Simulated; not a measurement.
# ThAs (100): surface energy and levels, part 2 of 2

Aim: for ThAs, cut the (100) surface, relax it and get its surface energy and levels.

DFT PBE, scalar-relativistic, plane waves, PAW. The steps go on from the part before.

### 6 Relaxing the (100) slab

Contents of input.yaml:

```yaml
crystal:
  lattice:
    - [4.2497113284, 0.0, 0.0]
    - [0.0, 4.2497113284, 0.0]
    - [0.0, 0.0, 24.0149990952]
  atoms:
    - { symbol: Th, position: [0.0, 0.0, 0.3123048213] }
    - { symbol: As, position: [0.5, 0.5, 0.3123048213] }
    - { symbol: Th, position: [0.5, 0.5, 0.4374349404] }
    - { symbol: As, position: [0.0, 0.0, 0.4374349404] }
    - { symbol: Th, position: [0.0, 0.0, 0.5625650596] }
    - { symbol: As, position: [0.5, 0.5, 0.5625650596] }
    - { symbol: Th, position: [0.5, 0.5, 0.6876951787] }
    - { symbol: As, position: [0.0, 0.0, 0.6876951787] }
basis:
  ecutwfc: 420
kpoints:
  mp_grid: { grid: [8, 8, 1] }
hamiltonian:
  xc: pbe
scf:
  occupations: { method: gaussian, width: 0.1 }
output:
  forces: true
  eigenvalues: true
  write_density: true
  write_potential: true
  elf: true
  volumetric_format: npy
relax:
  adjacent_minimum: "off"
  f_tol: 0.02
  max_steps: 60
efield:
  axis: 3
  dipole_correction: true
  ramp_width: 0.04
```

Command:

```
> dft run input.yaml --threads 2 --pin off --max-ram 4096MiB --backend cpu --events-out ev --progress --plain --runs-dir out
```

The program printed:

```text
Warning: RAYON_NUM_THREADS=2 ignored (pool sized by the plan → 2); use --threads N
Engine: dft, aarch64-unknown-linux-gnu
Pseudopotentials: kind: paw
Pseudopotential: Th, paw, valence charge 12, recommended cutoff 420 eV (normal), Th.paw
Pseudopotential: As, paw, valence charge 15, recommended cutoff 420 eV (normal), As.paw
Functional definition: PBE
  parameter kappa = 0.804
  parameter beta = 0.06672455060314922
  exchange = pbe_x(kappa = kappa, mu = beta*pi^2/3)
  correlation = pbe_c(beta = beta)
Crystal: 8 atoms, lattice volume = 433.712 Å³
Basis set: ecut = 420 eV, 8425 PW (Γ), exchange–correlation on 60×60×324 points (8 copies of the dense FFT grid, shifted against one another)
Bands: 65, of which v1, the nominal top of the filled ones, is band 54 counted from 1 (53 counted from 0)
Symmetry: 8 space group operations
k-points: 15 of 64
Non-local potential: Th, projectors of the file, l = 0: 3, l = 1: 2, l = 2: 2, l = 3: 3
Non-local potential: As, projectors of the file, l = 0: 2, l = 1: 2, l = 2: 3, l = 3: 1
PAW form: soft (Blöchl's): semilocal exchange-correlation on the pseudo side does not see the compensation charge
PAW one-centre angular grid: Th, 590 points (default); XC on 64 Gauss nodes
PAW one-centre angular grid: As, 590 points (default); XC on 64 Gauss nodes
Initial density: superposition of atomic densities (neutral atoms: chi_scale 0, normalization atom), corrected by the library's trained network
Initial wavefunctions: pseudopotential atomic-orbital guess
Functional: x = pbe(κ = 0.804, μ = 0.2195149727645171), c = pbe(β = 0.06672455060314922)
SCF iter   1: F=—  HF=-72368.261148 eV  |F-HF|=—  |Δ(HF+E_count)|=         —  Δρ=1.55e-3  dr2=2.95e-2  ethr=1.77e-3  p=0.000 e·Å  D=1.17e-13 V/Å  ΔV_dip=-0.00 eV  dr2_dipole=3.51e-7  V_vac-E_F(+/−)=2.87/2.88 eV  ⟨swp⟩=8.3  Hψ=4136  notcnv=0
efield: sawtooth ramp at fractional position 0.9800 (placed from the atoms, in the widest stretch of the axis that holds none; the zero of the levels goes with the place), width 0.0400; the density the first Hamiltonian is built on has a dipole p = 0.000 e·Å; the dipole correction subtracts the counter field D = 1.17e-13 V/Å, which shifts the + side's vacuum level by -0.00 eV against the − side's; the planar-averaged density in the ramp window peaks in size at 9.5e-5 e/Å³
preconditioner: auto → LDOS  [metal: Δε(μ)=0.049 eV  Ē_g=10.776 eV  σ=0.100 eV  W_gap=0.27  n_scr=88 (ndim 8)  ℏωp=13.8 eV  f_vac=0.455  D(μ)=6.52/eV (n_scr^D=32)  β→1.0]
SCF iter   2: F=—  HF=-72368.254803 eV  |F-HF|=—  |Δ(HF+E_count)|=   6.34e-3  Δρ=7.96e-4  dr2=1.06e-2  ethr=2.73e-5  p=-0.000 e·Å  D=-9.55e-5 V/Å  ΔV_dip=0.00 eV  dr2_dipole=1.97e-6  V_vac-E_F(+/−)=2.49/2.49 eV  ⟨swp⟩=2.9  Hψ=2069  notcnv=0  defer=38
SCF iter   3: F=—  HF=-72368.254144 eV  |F-HF|=—  |Δ(HF+E_count)|=   6.59e-4  Δρ=2.59e-4  dr2=8.65e-4  ethr=9.84e-6  p=-0.000 e·Å  D=-3.53e-5 V/Å  ΔV_dip=0.00 eV  dr2_dipole=4.71e-8  V_vac-E_F(+/−)=2.53/2.53 eV  ⟨swp⟩=2.0  Hψ=1375  notcnv=0  defer=38
SCF iter   4: F=—  HF=-72368.254202 eV  |F-HF|=—  |Δ(HF+E_count)|=   5.75e-5  Δρ=9.33e-5  dr2=9.19e-5  ethr=8.01e-7  p=-0.000 e·Å  D=-6.24e-7 V/Å  ΔV_dip=0.00 eV  dr2_dipole=9.48e-9  V_vac-E_F(+/−)=2.51/2.51 eV  ⟨swp⟩=2.0  Hψ=1428  notcnv=0  defer=25
iter 5 did not close the SCF: its close was put off for the readings that it lacked (scf_convergence_deferred on its scf_iter line)
SCF iter   5: F=-72368.254188 eV  HF=-72368.254194 eV  |F-HF|=5.77e-6  |Δ(HF+E_count)|=   8.01e-6  Δρ=2.62e-5  dr2=9.70e-6  ethr=8.51e-8  p=0.000 e·Å  D=4.43e-7 V/Å  ΔV_dip=-0.00 eV  dr2_dipole=4.76e-9  V_vac-E_F(+/−)=2.50/2.50 eV  ⟨swp⟩=2.1  Hψ=1373  notcnv=0  defer=25
SCF iter   6: F=-72368.254194 eV  HF=-72368.254194 eV  |F-HF|=1.70e-9  |Δ(HF+E_count)|=   5.85e-7  Δρ=7.23e-6  dr2=3.42e-7  ethr=8.98e-9  p=0.000 e·Å  D=1.87e-6 V/Å  ΔV_dip=-0.00 eV  dr2_dipole=3.12e-10  V_vac-E_F(+/−)=2.50/2.50 eV  ⟨swp⟩=28.1  Hψ=10570  notcnv=0
SCF 1 converged in 6 iterations: F = -72368.254194 eV  dr2 = 3.42e-7
relax step   1: F+E_penalty+E_count = -72368.25419421 eV  Δ(F+E_penalty+E_count) = +0.000e0 eV  max|allowed force component| = 1.283e0 eV/Å  Δτ_max = 0.0000 Å  (6 SCF iters, dr2 threshold 1.00e-5 eV, accepted)
[... 11 lines left out ...]
relax step   2: F+E_penalty+E_count = -72368.51223042 eV  Δ(F+E_penalty+E_count) = -2.580e-1 eV  max|allowed force component| = 7.539e-1 eV/Å  Δτ_max = 0.1948 Å  (5 SCF iters, dr2 threshold 1.00e-4 eV, accepted)
[... 8 lines left out ...]
relax step   3: F+E_penalty+E_count = -72368.56902225 eV  Δ(F+E_penalty+E_count) = -5.679e-2 eV  max|allowed force component| = 6.446e-2 eV/Å  Δτ_max = 0.0531 Å  (5 SCF iters, dr2 threshold 3.55e-5 eV, accepted)
[... 9 lines left out ...]
relax step   4: F+E_penalty+E_count = -72368.57156530 eV  Δ(F+E_penalty+E_count) = -2.543e-3 eV  max|allowed force component| = 1.789e-2 eV/Å  Δτ_max = 0.0155 Å  (6 SCF iters, accepted)
WARN: The output density's exchange-correlation potential varies sharply where the density is thin. Do not read a vacuum level from v_tot or v_xc, or from such a field of the output density. On a cell that repeats whose density bears no net charge and no dipole along the vacuum's axis use v_es (v_loc + v_h of the components); under efield.dipole_correction with no amplitude use v_es + v_field, which holds any external_charges[].barrier, or the levels of the report's work_function block, which leave it out; under a non-zero efield.amplitude the vacuum is tilted and has no level; on a cell that repeats and bears such a dipole with no correction it is tilted too, and efield.dipole_correction with no amplitude gives each side of its ramp a level where efield: is served; in a cell that repeats whose density bears a net charge (total_charge, or a fill off its count) it is curved and has none; of a slab under crystal.periodic whose density bears no net charge use v_es, which has a level on each side, short of where the two are joined; of another it falls or rises all the way out and has none; of a slab beside external_charges read slab_vacuum_level instead, which it has where they leave it neutral. The grid or the basis barely resolves most such structure, and the values can differ between equally converged runs; as a rule a tighter scf.convergence.dr2_threshold does not remove it. Where the density itself ripples (under the LDA too) a higher basis.ecutwfc lessens it. The files hold the spikes' plane waves up to the density's cutoff. Files: v_tot_of_output_density and the like, and their columns of v_z.tsv (output.write_potential); v_xc_of_output_density and the like, and their columns of v_comp_z.tsv (output.write_potential_components). Measured: with its Gaussian average of σ = 0.25 Å subtracted twice, the exchange-correlation potential is over 0.1 eV at 78 of the grid points where the equally averaged density (valence and model cores) is under 1e-3 e/Å³, and 0.198 eV at the most among them, at an averaged density of 3.6e-8 e/Å³. The input density's (outcome.potential() and, of a run that writes arrays, v_tot and v_xc) is over 0.1 eV, so measured, at 24 points of its own thin density, 0.254 eV at the most. See output.write_potential in the manual, Limitations
SCF converged after 6 iterations
Free energy (F): -72368.571565 eV
Harris-Foulkes:  -72368.571565 eV  (|F-HF|=1.75e-8)
Internal energy: -72368.536552 eV  (E = F + TS)
E sigma→0 (E₀):  -72368.554059 eV
Entropy (-TS):   -0.035013 eV (-4.377 meV/atom)
Fermi energy:    5.352747 eV
Dipole field:    D = -0.000004 V/Å  (p = -0.000010 e·Å, saw-weighted, corrected)
Work function:   Φ+ = 3.0608 eV   Φ− = 3.0607 eV
Levels:          The Fermi level and band energies are counted from a zero that moves with the ramp; work functions are not
--- Per-component energies (eV) ---
  E_band       = -1734.806312
  E_kinetic    = 1311.061336
  E_local      = -69889.124984  (includes V_loc(G=0)·N_el)
  E_nonlocal   = -2047.339219
  E_hartree    = 34588.267440
  E_xc         = -1871.265523
  E_vxc        = -1025.904883  (∫ρ·V_xc dr)
  E_paw        = -55536.835734  (= ΣΔE_a)
  E_vpaw       = 739.925494  (= ΣTr[D̂ρ^β])
  E_aug_tail   = 0.000030  (compensation charges beyond the density's cutoff)
  E_efield     = 0.000000  (sawtooth field / dipole correction)
  E_vefield    = -0.000000  (∫n·V_field dr)
  E_ewald      = 21076.700103
  E_smearing   = -0.035013  (= −TS)
  E_closure    = -0.000000  (closes the sum)
  Σ components = -72368.571565   (vs F -72368.571565, Δ=0.00e0)
--- Forces (eV/Å), atoms counted from 1 ---
  atom   1  Th     0.00000000     0.00000000     0.01031715
  atom   2  As     0.00000000     0.00000000    -0.01277298
  atom   3  Th    -0.00000000     0.00000000    -0.01788701
  atom   4  As     0.00000000     0.00000000     0.00761091
  atom   5  Th    -0.00000000     0.00000000     0.01783898
  atom   6  As     0.00000000     0.00000000    -0.00760849
  atom   7  Th     0.00000000     0.00000000    -0.01035900
  atom   8  As     0.00000000     0.00000000     0.01285714
  max |Σ_I F_I| component: 3.32e-6 eV/Å
--- Band table (eV; the first three rows and the last of 15) ---
  k-point 0: bands = ["-34.8683", "-34.8683", "-34.5297", "-34.5137", "-29.9206", "-29.9204", "-29.9202", "-29.9179", "-29.9024", "-29.9023", "-29.8995", "-29.8995", "-29.8990", "-29.8990", "-29.6653", "-29.6653", "-29.6483", "-29.6483", "-29.6483", "-29.6483", "-29.6388", "-29.6388", "-29.6219", "-29.6219", "-13.0527", "-13.0496", "-12.6743", "-12.6566", "-12.6566", "-12.6465", "-12.6465", "-12.4262", "-12.4262", "-12.3785", "-12.3240", "-12.3240", "-6.0308", "-5.6631", "-5.4317", "-5.3148", "1.8938", "2.1950", "3.0653", "3.2306", "3.4710", "3.4710", "3.5156", "3.5303", "3.5303", "3.8830", "3.9710", "3.9710", "4.0019", "4.0019", "4.5929", "5.1979", "5.7062", "5.7062", "5.9942", "6.3270", "6.4098", "6.5046", "6.5046", "6.5899", "6.7029"]
[... 3 lines left out ...]
--- Relaxed structure (4 steps of the walk, 4 accepted, 0 SCFs on fresh bases) ---
  F+E_penalty+E_count = -72368.57156530 eV   max|allowed force component| = 1.789e-2 eV/Å
  atoms:
    - { symbol: Th, position: [-5.1780586291808044e-36, 0.0, 0.3193030524073881] }
    - { symbol: As, position: [0.5, 0.5, 0.3069536124957893] }
    - { symbol: Th, position: [0.5, 0.5, 0.4368506250812444] }
    - { symbol: As, position: [-2.876699224364887e-36, 0.0, 0.43905999715486016] }
    - { symbol: Th, position: [2.25710248587984e-36, 0.0, 0.5631495982118354] }
    - { symbol: As, position: [0.5, 0.5, 0.5609402083187237] }
    - { symbol: Th, position: [0.5, 0.5, 0.6806971526669892] }
    - { symbol: As, position: [6.85982121637415e-36, 0.0, 0.6930457536631703] }
```

Wall time 1.7 min (2 threads of Arm Neoverse V2, shared host); peak memory 0.82 GiB.

Step by step:

| step | E - E(step 1) (eV/cell) | largest force component (eV/Å) |
| --- | --- | --- |
| 1 | 0.0000 | 1.2832 |
| 2 | -0.2580 | 0.7539 |
| 3 | -0.3148 | 0.0645 |
| 4 | -0.3174 | 0.0179 |

Step 1 is the start.

This gives work function 3.06 eV.

Plane-averaged electrostatic potential energy of an electron across the slab, counted from the Fermi level:

(z (Å), V (eV)): (1.48, 3.06), (1.78, 3.06), (2.37, 3.06), (2.67, 3.06), (3.26, 3.06), (3.56, 3.06), (4.15, 3.05), (4.45, 3.03), (5.04, 2.93), (5.34, 2.79), (5.63, 2.50), (6.23, 0.63), (6.52, -2.14), (7.12, -10.78), (7.41, -14.22), (8.00, -13.57), (8.30, -7.75), (8.89, -0.23), (9.19, -0.12), (9.78, -7.61), (10.08, -13.09), (10.38, -15.34), (10.97, -12.12), (11.27, -6.69), (11.86, 0.50), (12.16, 0.50), (12.75, -6.69), (13.05, -12.12), (13.64, -15.34), (13.93, -13.09), (14.23, -7.61), (14.82, -0.12), (15.12, -0.23), (15.71, -7.75), (16.01, -13.57), (16.60, -14.22), (16.90, -10.78), (17.49, -2.14), (17.79, 0.63), (18.38, 2.50), (18.68, 2.79), (18.97, 2.93), (19.57, 3.03), (19.86, 3.05), (20.46, 3.06), (20.75, 3.06), (21.35, 3.06), (21.64, 3.06), (22.24, 3.06), (22.53, 3.06)

Density in a lattice plane of the grid's cell (edges 4.25 and 24.01 Å, at 0.000 of the third edge), which holds Th and As.

Values in e/Å³, 12 rows by 6 columns:
```
0.00 0.00 0.00 0.00 0.00 0.00
0.00 0.00 0.00 0.00 0.00 0.00
0.15 0.10 0.04 0.02 0.04 0.10
2.98 0.59 0.16 0.09 0.16 0.59
1.25 1.27 0.16 0.08 0.16 1.27
0.29 0.18 0.08 0.06 0.08 0.18
5.68 0.76 0.17 0.08 0.17 0.76
0.90 1.43 0.18 0.09 0.18 1.43
0.06 0.04 0.02 0.02 0.02 0.04
0.00 0.00 0.00 0.00 0.00 0.00
0.00 0.00 0.00 0.00 0.00 0.00
0.00 0.00 0.00 0.00 0.00 0.00
```
Columns run along the first of these edges and rows up along the second, over one cell in 6 and 12 even steps from the bottom left corner. Atoms in the plane (fractional): Th at (1.00, 0.32), As at (1.00, 0.44), Th at (0.00, 0.56), As at (0.00, 0.69).

ELF in the same plane.

Ten even steps from ' ' (0.00) to '@' (0.82):
```
            
            
            
....      ..
%%%%++..++%%
::####::####
##%%++::++%%
@@##..::..##
..@@::..::@@
----::::::--
::####..####
%%%%++::++%%
%%%%..::..%%
==@@..::..@@
..    ..    
            
            
            
            
            
```
Columns run along the first of these edges and rows up along the second, over one cell in 6 and 20 even steps from the bottom left corner. Atoms in the plane (fractional): Th at (1.00, 0.32), As at (1.00, 0.44), Th at (0.00, 0.56), As at (0.00, 0.69).

Both are smooth fields of the valence electrons: close to the nuclei they are not physical.

Outside the cores ELF peaks at 0.75 beside As, off the lines to its neighbours, 1.3 Å from As; 0.68 in the shell around As, 1.0 Å from As.

### 7 What the (100) slab gives

The surface energy is (E_slab − N·E_bulk) / 2A, with N = 8 atoms and A = 18.06 Å².

|  | as cut | relaxed |
| --- | --- | --- |
| surface energy, mean of both faces | 0.94 J/m² | 0.80 J/m² |
| work function | 2.50 eV | 3.06 eV |
| dipole along +c (e·Å/cell) | 0.000 | 0.000 |

Spacings of the planes, from the bottom up:

```tsv
plane	atoms	spacing to the next, as cut (Å)	relaxed (Å)	change (%)	rumpling (Å)
1	ThAs	3.005	2.998	-0.2	0.297
2	ThAs	3.005	2.980	-0.8	0.053
3	ThAs	3.005	2.998	-0.2	0.053
4	ThAs				0.297
```

### 8 Results

The summary covers parts 1 to 2.

| quantity | value |
| --- | --- |
| surface energy, (100), cut with ThAs on top | 0.80 J/m² |
| work function, (100), cut with ThAs on top | 3.06 eV |

**Reading.** On (100) the top spacing stays within 0.3 %, and relaxation gains 0.140 J/m² a face. Another spacing, gap 2 from the bottom, changes more, by -0.8 %. The top plane rumples by 0.30 Å. The runs treat Th without spin-orbit coupling.
